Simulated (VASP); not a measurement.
**K$_{2}$S in VASP 6.6.1, single-point calculation**

INCAR

```
ISMEAR = -1
ENCUT = 300
METAGGA = TPSS
LCHARG = .FALSE.
PREC = Accurate
LREAL = .FALSE.
ISIF = 2
LWAVE = .FALSE.
NELM = 120
SIGMA = 0.02
IBRION = -1
EDIFF = 1E-7
LASPH = .TRUE.
NSW = 0
NBANDS = 19
```

KPOINTS

```
KPOINTS created by Atomic Simulation Environment
0
Gamma
6 6 6
0 0 0
```

POSCAR

```
S  K
 1.0000000000000000
     0.0000000000000000    3.5916741460999999    3.7862608029999998
     3.5916741460999999    0.0000000000000000    3.7862608029999998
     3.5916741460999999    3.5916741460999999    0.0000000000000000
 S   K
   1   2
Cartesian
  0.0000000000000000  0.0000000000000000  0.0000000000000000
  1.7958370730499997  1.7958370730499997  1.8931304014999999
  5.3875112191499985  5.3875112191499985  5.6793912044999999
```

The recommended PBE PAW datasets give the neutral cell 24 valence electrons.

Command

```
mpirun -np 1 vasp_std
```

OSZICAR

```
N       E                     dE             d eps       ncg     rms          rms(c)
DAV:   1     0.142261323078E+03    0.14226E+03   -0.79568E+03  1140   0.732E+02
DAV:   2     0.263738001971E+02   -0.11589E+03   -0.11202E+03  1621   0.252E+02
DAV:   3     0.159519512712E+02   -0.10422E+02   -0.10388E+02  2072   0.577E+01
DAV:   4     0.156567520020E+02   -0.29520E+00   -0.29503E+00  1680   0.915E+00
DAV:   5     0.156487221998E+02   -0.80298E-02   -0.80293E-02  1863   0.138E+00    0.525E+02
DAV:   6    -0.281739884669E+02   -0.43823E+02   -0.31338E+02  1152   0.208E+02    0.192E+02
DAV:   7    -0.275704651416E+02    0.60352E+00   -0.34331E+00  1399   0.157E+01    0.142E+02
DAV:   8    -0.273188191444E+02    0.25165E+00   -0.47666E-01  1456   0.553E+00    0.857E+01
DAV:   9    -0.273338707509E+02   -0.15052E-01   -0.18785E-01  1973   0.288E+00    0.448E+01
DAV:  10    -0.273669535051E+02   -0.33083E-01   -0.61788E-02  1499   0.145E+00    0.920E+00
DAV:  11    -0.273758712795E+02   -0.89178E-02   -0.15248E-02  1540   0.714E-01    0.182E+00
DAV:  12    -0.273795208942E+02   -0.36496E-02   -0.60047E-03  1357   0.353E-01    0.321E+00
DAV:  13    -0.273807351466E+02   -0.12143E-02   -0.23886E-03  1311   0.217E-01    0.157E+00
DAV:  14    -0.273813564289E+02   -0.62128E-03   -0.20359E-03  1511   0.186E-01    0.115E-01
DAV:  15    -0.273814780520E+02   -0.12162E-03   -0.30285E-04  1388   0.647E-02    0.529E-02
DAV:  16    -0.273815148373E+02   -0.36785E-04   -0.73104E-05  1271   0.309E-02    0.246E-02
DAV:  17    -0.273815410638E+02   -0.26227E-04   -0.16859E-04  1263   0.475E-02    0.274E-03
DAV:  18    -0.273815423801E+02   -0.13163E-05   -0.99769E-07  1653   0.644E-03    0.968E-04
DAV:  19    -0.273815445681E+02   -0.21880E-05   -0.12194E-05  1260   0.144E-02    0.172E-02
DAV:  20    -0.273815450451E+02   -0.47700E-06   -0.41810E-07  1099   0.325E-03    0.234E-04
DAV:  21    -0.273815451350E+02   -0.89947E-07   -0.15616E-07  1035   0.175E-03
   1 F= -.27381545E+02 E0= -.27381545E+02  d E =-.108410E-12
```

Standard output (part)

```
POSCAR found type information on POSCAR S K
 POSCAR found :  2 types and       3 ions
 LDA part: xc-table for (None), standard interpolation
 POSCAR, INCAR and KPOINTS ok, starting setup
 WAVECAR not read
 entering main loop
```

From OUTCAR

```
k-points           NKPTS =     30   k-points in BZ     NKDIM =     30   number of bands    NBANDS=     19

   NELECT =      24.0000    total number of electrons

   dimension x,y,z NGX =    30 NGY =   30 NGZ =   30
   dimension x,y,z NGXF=    60 NGYF=   60 NGZF=   60

  energy-cutoff  :      300.00
  volume of cell :       97.69
      direct lattice vectors                 reciprocal lattice vectors
     0.000000000  3.591674146  3.786260803    -0.139210847  0.139210847  0.132056408
     3.591674146  0.000000000  3.786260803     0.139210847 -0.139210847  0.132056408
     3.591674146  3.591674146  0.000000000     0.139210847  0.139210847 -0.132056408

 k-points in reciprocal lattice and weights: KPOINTS created by Atomic Simulation Env
   0.00000000  0.00000000  0.00000000       0.005
   0.16666667  0.00000000  0.00000000       0.037
   0.33333333  0.00000000  0.00000000       0.037
   0.50000000  0.00000000  0.00000000       0.019
   0.16666667  0.16666667  0.00000000       0.009
   0.33333333  0.16666667  0.00000000       0.037
   0.50000000  0.16666667  0.00000000       0.037
  -0.33333333  0.16666667  0.00000000       0.037
   ...

 E-fermi :   0.3164

 k-point     1 :       0.0000    0.0000    0.0000
  band No.  band energies     occupation
      1     -29.9594      2.00000
      2     -29.8638      2.00000
      3     -13.2270      2.00000
      4     -13.2270      2.00000
      5     -13.0981      2.00000
      6     -12.9463      2.00000
      7     -12.9111      2.00000
      8     -12.9111      2.00000
      9     -10.1299      2.00000
     10      -0.5299      2.00000
     11      -0.4719      2.00000
     12      -0.4719      2.00000
     13       2.6246      0.00000
     14       5.3407      0.00000
     15       5.5541      0.00000
     16       7.3322      0.00000
     17       7.9182      0.00000
     18       7.9182      0.00000
     19       8.5539      0.00000

 k-point     2 :       0.1667    0.0000    0.0000
  band No.  band energies     occupation
      1     -29.9527      2.00000
      2     -29.8699      2.00000
      3     -13.2154      2.00000
      4     -13.2082      2.00000
      5     -13.0931      2.00000
      6     -12.9786      2.00000
      7     -12.9466      2.00000
      8     -12.9346      2.00000
      9     -10.0661      2.00000
     10      -0.6456      2.00000
     11      -0.4790      2.00000
     12      -0.4319      2.00000
     13       3.1659      0.00000
     14       5.4035      0.00000
     15       5.6230      0.00000
     16       7.0740      0.00000
     17       7.7716      0.00000
     18       7.9267      0.00000
     19       8.1858      0.00000

 k-point     3 :       0.3333    0.0000    0.0000
  band No.  band energies     occupation
      1     -29.9346      2.00000
      2     -29.8868      2.00000
      3     -13.1952      2.00000
      4     -13.1550      2.00000
      5     -13.0885      2.00000
      6     -13.0512      2.00000
      7     -12.9969      2.00000
      8     -12.9933      2.00000
      9      -9.9478      2.00000
     10      -0.8222      2.00000
     11      -0.4217      2.00000
     12      -0.3501      2.00000
     13       4.1909      0.00000
     14       5.6051      0.00000
     15       5.8497      0.00000
     16       6.2255      0.00000
     17       7.6914      0.00000
     18       7.7365      0.00000
     19       7.8599      0.00000

 ...

  Total        1.0889022      1.0889022      0.3118420      0.0000000     -0.0000000      0.0000000
  in kB       17.8593263     17.8593263      5.1145905      0.0000000     -0.0000000      0.0000000
  external PRESSURE =      13.6110810 kB  Pullay stress =       0.0000000 kB

 POSITION                                       TOTAL-FORCE (eV/Angst)
 -----------------------------------------------------------------------------------
      0.00000      0.00000      0.00000         0.000000     -0.000000      0.000000
      1.79584      1.79584      1.89313        -0.000000     -0.000000      0.000000
      5.38751      5.38751      5.67939        -0.000000      0.000000     -0.000000
 -----------------------------------------------------------------------------------
    total drift:                               -0.000000     -0.000000      0.000000

  FREE ENERGIE OF THE ION-ELECTRON SYSTEM (eV)
  ---------------------------------------------------
  free  energy   TOTEN  =       -27.3815451350 eV

  energy  without entropy=      -27.3815451350  energy(sigma->0) =      -27.38154514
```

It converged. Results: gap between bands v and c on the k mesh 2.84 eV; least direct gap on the k mesh 3.10 eV; pressure 1.4 GPa. Band v is the last that the valence electrons fill when counted band by band, and c is the next.

On sound settings PBE gives a gap of 2.43 eV on its mesh and a pressure of 1.3 GPa for the intended cell.

The run took about 2 min on one core of a shared host (Intel Xeon Platinum 8488C) and held 0.17 GiB at most.
